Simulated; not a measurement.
**Energy ranking of MgCd₂S₃ structures**

Computed with an electronic-structure code, DFT PBE, scalar-relativistic, plane waves, PAW. Settings: cutoff 420 eV, Γ-centred meshes spaced at most about 0.3 Å⁻¹ (2π included), Gaussian smearing. No spin polarisation.

Energies over the elements count from the elements' standard structures at the same level, with no fitted energy shifts.

These are static total energies at zero pressure. Larger cells and other orderings weren't all tried, so the list isn't exhaustive. Kohn–Sham gaps at this level usually fall short of measured ones. The reference form of S is held partly by dispersion forces, which this level lacks.

Invented guesses were relaxed alike, and ends that match in structure were merged. ΔE counts from the first row. Coordination counts S atoms around Cd and Mg (those within 1.25 times the shortest such distance or 1.15 times the sum of covalent radii, 1.27 where that leaves under three). The ends were matched against large subsets of the Crystallography Open Database and the Materials Project, so a missing match doesn't prove that a structure is unreported.

| # | reached from | type and space group | atoms | Å³/atom | coordination | ΔE (meV/atom) | gap on mesh (eV) | in databases |
| --- | --- | --- | --- | --- | --- | --- | --- | --- |
| 1 | a cell proposed by chemical analogy | Cmc2_1 (No. 36) | 12 | 25.0 | Mg 4, Cd 4 | 0 | 1.83 | no match |
| 2 | a cell proposed by chemical analogy | Imm2 (No. 44) | 6 | 25.0 | Mg 4, Cd 4 | 3 | 1.69 | no match |
| 3 | a cell proposed by chemical analogy | I-4m2 (No. 119) | 6 | 25.0 | Mg 4, Cd 4 | 4 | 1.66 | no match |
| 4 | Mg and Cd ordered on zinc blende sites | P3m1 (No. 156) | 6 | 25.0 | Mg 4, Cd 4 | 7 | 1.53 | no match |
| 5 | Mg and Cd ordered on rock salt sites | P-3m1 (No. 164) | 6 | 19.8 | Mg 6, Cd 6 | 102 | 0.92 | no match |
| 6 | a cell proposed by chemical analogy | Immm (No. 71) | 6 | 19.9 | Mg 6, Cd 6 | 106 | 0.68 | no match |
| 7 | Mg and Cd ordered on rock salt sites | I4/mmm (No. 139) | 6 | 19.9 | Mg 6, Cd 6 | 108 | 0.64 | no match |

The lowest: Space group Cmc2_1 (No. 36), orthorhombic, a = 12.425 Å, b = 7.172 Å, c = 6.731 Å. Mg is surrounded by 4 S at 2.46–2.47 Å; around Cd lie 4 S at 2.56–2.57 Å; S on a site of symmetry 1 has 1 Mg at 2.46 Å and 3 Cd at 2.56–2.57 Å; S on a site of symmetry m is surrounded by 2 Mg at 2.47 Å and 2 Cd at 2.57 Å. Its energy over the elements is −0.918 eV/atom. It lies below the elements, which doesn't yet make it stable against other compounds or structures. An observed structure of this formula, if there is one, may be missing.

```cif
data_structure
_symmetry_space_group_name_H-M 'Cmc2_1'
_symmetry_Int_Tables_number 36
_cell_length_a 12.4252
_cell_length_b 7.1722
_cell_length_c 6.7307
_cell_angle_alpha 90.000
_cell_angle_beta 90.000
_cell_angle_gamma 90.000
_cell_volume 599.81
loop_
_atom_site_label
_atom_site_type_symbol
_atom_site_symmetry_multiplicity
_atom_site_Wyckoff_symbol
_atom_site_fract_x
_atom_site_fract_y
_atom_site_fract_z
_atom_site_occupancy
Mg1 Mg 4 a 0.00000 0.83554 0.50048 1
Cd1 Cd 8 b 0.83484 0.33120 0.50123 1
S1 S 8 b 0.83817 0.32899 0.11933 1
S2 S 4 a 0.00000 0.84402 0.13340 1
```

The second: Space group Imm2 (No. 44), orthorhombic, a = 4.141 Å, b = 12.402 Å, c = 5.838 Å. Mg has 4 S at 2.47–2.48 Å; around Cd lie 4 S at 2.56–2.57 Å; S on a site of symmetry mm2 is surrounded by 2 Mg at 2.48 Å and 2 Cd at 2.57 Å; S on a site of symmetry m is surrounded by 1 Mg at 2.47 Å and 3 Cd at 2.56 Å. Counting S atoms around Cd and Mg, the first and the second both have Mg 4, Cd 4. Shaken at random and relaxed again, row 4 came back. Cells without such a test can be saddle points. Some types were kept out of the candidates beforehand, so the set may lack a known form.
